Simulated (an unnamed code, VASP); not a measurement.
# GdO in VASP and in the unnamed code

The input INCAR:

```
  PREC = Accurate
  ENCUT = 520
  EDIFF = 1E-6
  ISMEAR = -1
  SIGMA = 0.05
  LREAL = False
  LASPH = True
  NELM = 150
  ALGO = Normal
  ISIF = 2
  LWAVE = False
  LCHARG = False
  ISPIN = 2
  MAGMOM = 7 0
  LORBIT = 11
  LMAXMIX = 6
  GGA = PE
  NBANDS = 23
```

Contents of KPOINTS:

```
Automatic mesh
0
Gamma
  9 9 9
```

File POSCAR:

```
GdO
1.0
    0.0000000000      2.7000000000      2.7000000000
    2.7000000000      0.0000000000      2.7000000000
    2.7000000000      2.7000000000      0.0000000000
Gd O
1 1
Direct
    0.0000000000      0.0000000000      0.0000000000
    0.2500000000      0.2500000000      0.2500000000
```

Contents of input.yaml:

```yaml
crystal:
  lattice:
    - [0.0, 2.7, 2.7]
    - [2.7, 0.0, 2.7]
    - [2.7, 2.7, 0.0]
  atoms:
    - { symbol: Gd, position: [0.0, 0.0, 0.0], spin: 7.0 }
    - { symbol: O, position: [0.25, 0.25, 0.25] }
hamiltonian:
  xc: pbe
  pseudopotentials: { kind: paw }
magnetization:
  spin_polarized: true
kpoints:
  mp_grid: { grid: [9, 9, 9] }
scf:
  occupations: { method: fermi_dirac, width: 0.05 }
output:
  forces: true
  stress: true
  eigenvalues: true
  write_density: true
  write_potential: true
  elf: true
  volumetric_format: npy
```

The cell comes from a database or a generator and needn't be the stable form of this composition.

Alike in both runs: task single point; functional PBE; k mesh 9 × 9 × 9; occupations fermi-dirac, width 0.05 eV; collinear spin.

|  | VASP | unnamed code |
| --- | --- | --- |
| version | VASP 6.6.1 | unnamed code |
| potentials or method | VASP PAW PBE potentials, release 64 (Gd, O) | unnamed-code PAW |
| plane-wave cutoff (eV) | 520 | 420 |
| valence electrons in the cell | 24 | 24 |

```tsv
	VASP	unnamed code	unnamed code less VASP
gap on the k mesh at the Fermi level (eV)	none	none	-
pressure (GPa)	-0.5	-0.6	-0.13
net moment per atom (μB)	3.78	3.77	-0.012
size of the moment on the site where the two differ most (μB)	6.87	6.83	-0.047
```

Site moments also hang on the region over which each program counts them. A gap of «none» marks a metal or a gap that the smearing closes.

Caveats: spin-orbit coupling is left out, which moves the levels of the heavy elements; a cell with one magnetic atom can't hold antiferromagnetic order, which such compounds often take; without U or exact exchange the f levels are misplaced, which can close gaps and shift moments and volumes; the pressure holds a Pulay correction of +0.3 GPa for the finite cutoff (unnamed code). The state reached can hang on the start; a lower one may exist.

How long it took:

- unnamed code: 8.5 s of wall time on 2 threads of an Arm Neoverse V1, started by `dft run input.yaml --threads 2 --pin off --max-ram 5632MiB --backend cpu --events-out ev --progress --plain --runs-dir out`.

Each run was timed once on a shared host, so it is rough. A run may also have computed things that aren't shown. The unnamed code was a development build.
